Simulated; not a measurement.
## 6 guesses for Be₂CdS₃ and where they end

These are results of DFT PBE, scalar-relativistic, plane waves, PAW, not measurements. All cells share a 420 eV cutoff and Γ-centred k meshes spaced at most about 0.3 Å⁻¹ (about 0.25 or finer for metals, 2π included). No spin polarisation in the final relaxations.

Each guess was relaxed in cell and atoms at zero pressure, within the symmetry of its start. These are static total energies at zero pressure. Coordination counts S atoms around Be and Cd (those within 1.25 times the shortest such distance or 1.15 times the sum of covalent radii; a plus sign parts nearer from farther groups; the shortest distance is added where it is long for a bond; a slash parts the counts of unlike sites).

```tsv
guess	made from	start group	V start (Å³/atom)	end group	V end (Å³/atom)	coordination at the end	gap on mesh (eV)	E over the lowest end (meV/atom)
1	Sr2Si3Ni type	P-6m2	21.1	P-6m2	18.7	Be 6 from 2.7 Å, Cd 3	0	1095
2	Li2PrO3 type	Cmmm	17.1	Cmmm	17.5	Be 1+2, Cd 6	0.57	0
3	random cell	I4/mmm	17.7	?	?	?	?	?
4	CeAl2Pt3 type	P6/mmm	17.6	P6/mmm	17.0	Be 6, Cd 12 from 3.6 Å	0	432
5	random cell	P-6m2	18.3	P-6m2	18.9	Be 6 from 2.8 Å/12 from 3.5 Å, Cd 6	0	1116
6	Hf2CuSb3 type	P-4m2	16.9	P-4m2	22.9	Be 1+4, Cd 4	0	78
```

Guess 3 as it starts:

```cif
data_structure
_symmetry_space_group_name_H-M 'P 1'
_symmetry_Int_Tables_number 1
_cell_length_a 5.1661
_cell_length_b 5.1661
_cell_length_c 5.1661
_cell_angle_alpha 110.344
_cell_angle_beta 110.344
_cell_angle_gamma 107.739
_cell_volume 106.06
loop_
_atom_site_label
_atom_site_type_symbol
_atom_site_fract_x
_atom_site_fract_y
_atom_site_fract_z
_atom_site_occupancy
Be1 Be 0.75000 0.25000 0.50000 1
Be2 Be 0.25000 0.75000 0.50000 1
Cd1 Cd 0.00000 0.00000 0.00000 1
S1 S 0.50000 0.00000 0.50000 1
S2 S 0.00000 0.50000 0.50000 1
S3 S 0.50000 0.50000 0.00000 1
```

Task: Fill in the missing row: what does this guess relax into, and where does it rank?

Result: It ends in space group I4/mmm (No. 139), with a = 6.290 Å, c = 7.430 Å, 24.5 Å³/atom and no gap. It lies 0.77 eV/atom over the lowest end, above guess 4 and below guess 1. Counting S atoms around Be and Cd, this end has Be 2, Cd 4+2 from 3.1 Å and the lowest (guess 2) has Be 1+2, Cd 6.

```
CELL_PARAMETERS angstrom
-3.14478 3.14478 3.71506
3.14478 -3.14478 3.71506
3.14478 3.14478 -3.71506
ATOMIC_POSITIONS crystal
Be 0.75000 0.25000 0.50000
Be 0.25000 0.75000 0.50000
Cd 0.00000 0.00000 0.00000
S 0.50000 0.00000 0.50000
S 0.00000 0.50000 0.50000
S 0.50000 0.50000 0.00000
```

Formation energies are uncorrected and refer to the elements' standard structures at the same level.

Task: Is the lowest end bound against the elements?

Result: Yes: its formation energy is −0.386 eV/atom. It lies below the elements, which doesn't yet make it stable against other compounds or structures.

No dispersion correction is applied, so the spacing and binding between layers, chains or molecules are poorly described (P-4m2, P-6m2 at 18.7 Å³/atom), and this can change margins and order among such cells. Kohn–Sham gaps at this level usually fall short of measured ones. A magnetic state wasn't ruled out in cells without spin, among them I4/mmm, P-6m2 at 18.7 Å³/atom, P-6m2 at 18.9 Å³/atom. The reference form of S is held partly by dispersion forces, which this level lacks. Cells relaxed within their symmetry can be saddle points; a later kick test found a lower structure for Be2CdS3 Cmmm. A lower structure may well exist outside this small set. Some types were kept out of the candidates beforehand, so the set may lack a known form.

Cost: 6 of the runs behind this (PBE cell relaxation; inputs of 6 atoms) took 37 s to 2.5 min of wall time each (median 65 s), on one thread of Intel Xeon Platinum 8488C (Sapphire Rapids). Launch command: `dft run input.yaml --threads 1 --pin off --max-ram 2560MiB --backend cpu --events-out ev --progress --plain --runs-dir out`. The hosts were shared, so the times are rough. The program was a development build.
